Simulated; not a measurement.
# WC under compression: one row to predict

The cell was reached from a generator's guess, though it ends in a space group that the part of the Crystallography Open Database at hand lists for this formula.

Level of theory: DFT PBE, scalar-relativistic, plane waves, PAW. Plane waves to 420 eV, an 18×18×16 mesh through Γ for the 2-atom cell and 0.10 eV Gaussian smearing; no spin polarisation.

```cif
data_structure
_symmetry_space_group_name_H-M 'P-6m2'
_symmetry_Int_Tables_number 187
_cell_length_a 2.9217
_cell_length_b 2.9217
_cell_length_c 2.8472
_cell_angle_alpha 90.000
_cell_angle_beta 90.000
_cell_angle_gamma 120.000
_cell_volume 21.05
loop_
_atom_site_label
_atom_site_type_symbol
_atom_site_symmetry_multiplicity
_atom_site_Wyckoff_symbol
_atom_site_fract_x
_atom_site_fract_y
_atom_site_fract_z
_atom_site_occupancy
W1 W 1 a 0.00000 0.00000 0.00000 1
C1 C 1 d 0.33333 0.66667 0.50000 1
```

The cell was set to several volumes, with shape and atoms relaxed at each where symmetry leaves them free. Pressure is positive in compression, and energies count from the lowest row. No row has a gap on its mesh.

```csv
row,V (Å³/atom),P (GPa),ΔE (meV/atom)
1,9.262,64.06,226.0
2,9.577,44.06,120.0
3,9.893,?,?
4,10.209,12.44,11.9
5,10.525,0.01,0.0
6,10.840,-10.61,10.7
7,11.156,-19.66,40.8
8,11.577,-29.68,106.1
```

Question: Find B = −V·ΔP/ΔV from rows 4 and 6 and from rows 1 and 2, and from the two its slope B′ and its value B0 at zero pressure.

Answer: Rows 4 and 6 give −(10.209 + 10.840)/2 × (-10.61 − (12.44))/(10.840 − 10.209) = 384.5 GPa at a mean pressure of 0.92 GPa. Rows 1 and 2 give −(9.262 + 9.577)/2 × (44.06 − (64.06))/(9.577 − 9.262) = 598.1 GPa at a mean pressure of 54.06 GPa. So B′ = (598.1 − 384.5)/(54.06 − (0.92)) = 4.02 and B0 = 384.5 − 4.02 × (0.92) = 380.8 GPa. A third-order Birch–Murnaghan fit to all the energies gives B0 = 382.0 GPa and B′ = 4.3.

Question: Estimate the pressure and energy of row 3.

Answer: From row 5, V0 = 10.525 × (1 + (0.01)/380.8) = 10.525 Å³/atom. Murnaghan's form P = (B0/B′)·[(V0/V)^B′ − 1] gives (380.8/4.02) × [(10.525/9.893)^4.02 − 1] = 26.78 GPa; the computed pressure is 27.00 GPa, so the estimate is off by -0.22 GPa. The work of compression from row 4, with the mean of the two pressures, gives ΔE = 11.9 + (26.78 + 12.44)/2 × (10.209 − 9.893)/160.2 × 1000 = 50.6 meV/atom (1 eV/Å³ = 160.2 GPa); the computed value is 50.4 meV/atom.

Spin–orbit coupling, which can matter for W, is left out. All volumes keep the k mesh of the relaxed cell. A later test with randomly moved atoms came back to the same energy, though modes that don't fit the test's cell weren't probed.

Wall times with 2 atoms in the input, where recorded: PBE fixed-volume relaxation (7 runs), 31 to 35 s each; PBE cell relaxation (2 runs), 45 to 62 s each. They ran on one thread of Arm Neoverse V2. Launch command: `dft run input.yaml --threads 1 --pin off --max-ram 2560MiB --backend cpu --events-out ev --progress --plain --runs-dir out`. This isn't a like-for-like benchmark. The hosts were shared, and the program was a development build.
